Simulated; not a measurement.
An input (plane waves, PAW) for RbLuS₂ in the NaFeO2-type structure that has something wrong with it:

```yaml
crystal:
  lattice:
    - [2.000635287804, 1.155067321981, 7.662341983797]
    - [-2.000635287804, 1.155067321981, 7.662341983797]
    - [0.0, -2.310134643912, 7.662341983805]
  atoms:
    - { symbol: Rb, position: [0.5, 0.5, 0.5] }
    - { symbol: Lu, position: [0.0, 0.0, 0.0] }
    - { symbol: S, position: [0.270327446, 0.270327446, 0.270327446] }
    - { symbol: S, position: [0.729672554, 0.729672554, 0.729672554] }
basis:
  ecutwfc: 420
  ecutrho_ratio: 4
kpoints:
  mp_grid: { grid: [10, 10, 10] }
hamiltonian:
  xc: pbe
scf:
  occupations: { method: gaussian, width: 0.05 }
  mixing: { algorithm: broyden, beta: 1.5, ndim: 1, preconditioner: none }
  max_iter: 80
output:
  forces: true
  stress: true
```

Launched as:
```sh
dft run input.yaml --threads 2 --pin off --max-ram 2662MiB --backend cpu --events-out ev --progress --plain --runs-dir out
```

Question: What is wrong with it?

Answer: Mixing far too strong. Against the sound input: scf.mixing: {"algorithm": "broyden", "beta": 1.5, "ndim": 1, "preconditioner": "none"} (the cap on iterations is only a precaution).

What the program printed:

```
Error: invalid value for `scf.mixing.beta`: must be finite and in (0, 1]; got 1.5
```

The input was refused before any iteration. It ran for 0.02 s on 2 threads of Intel(R) Xeon(R) Platinum 8375C CPU @ 2.90GHz (Ice Lake), on a shared host, peak memory 0.043 GiB. The run before the change (PBE, 420 eV, 10×10×10 mesh) gave:

| run | P (GPa) | gap on the mesh (eV) | cell moment (μB) | largest force component (eV/Å) |
| --- | --- | --- | --- | --- |
| sound | 0.0 | 2.33 | – | 0.001 |

The start was a prototype's sites filled with these elements; the Crystallography Open Database holds the compound in this structure.

Of that run: Kohn–Sham gaps of semilocal functionals lie under measured ones, often by a third or more.
